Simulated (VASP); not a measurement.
Si3As:

```
CELL_PARAMETERS angstrom
4.69275 0.00000 0.00000
-2.34637 4.06404 0.00000
0.00000 0.00000 4.86035
ATOMIC_POSITIONS crystal
Si 0.00000 0.00000 0.50000
Si 0.33333 0.66667 0.00000
Si 0.66667 0.33333 0.00000
As 0.00000 0.00000 0.00000
```

The cell was built by a generator and needn't be a form met in nature.

The cell isn't the ideal one: species swapped into the Li3N type (P6/mmm, No. 191).

- Program: VASP 6.6.1
- Task: relaxation of cell and atoms
- Functional: PBE
- Potentials or basis: VASP PAW PBE potentials, release 64 (Si, As)
- Cutoff: 600 eV
- k mesh: 12 × 12 × 10
- Occupations: gaussian, width 0.1 eV
- Spin: no spin polarisation

At the start: pressure -1.4 GPa; volume 23.17 Å³/atom.

Question: How do energy, volume and symmetry change on relaxing?

Answer: Over 6 steps the energy falls by 5.3 meV/atom and the volume is 22.63 Å³/atom (-2.4 %); space group P6/mmm (No. 191, to 0.05 Å).

Step by step:
```tsv
step	energy change (eV)	largest force (eV/Å)	pressure (GPa)	volume (Å³)
1	0.0000	0.0000	-1.45	92.69
2	-0.0201	0.0000	0.24	89.90
3	-0.0201	0.0000	0.20	89.97
4	-0.0210	0.0000	0.12	90.24
5	-0.0213	0.0000	0.04	90.56
6	-0.0213	0.0000	0.05	90.51
```

Final structure:
```
Si As
1.0
     4.61829    0.00000    0.00000
    -2.30914    3.99955    0.00000
     0.00000    0.00000    4.89994
Si As
3 1
Direct
  0.00000 0.00000 0.50000
  0.33333 0.66667 0.00000
  0.66667 0.33333 0.00000
  0.00000 0.00000 0.00000
```

Time and hardware: the PBE cell relaxation behind this (4 atoms in its input) took 7.1 min of wall time on one MPI rank of Intel Xeon Platinum 8488C (Sapphire Rapids). Launch command: `mpirun -np 1 vasp_std > vasp.out`. The host was shared with other jobs, which can slow a run.
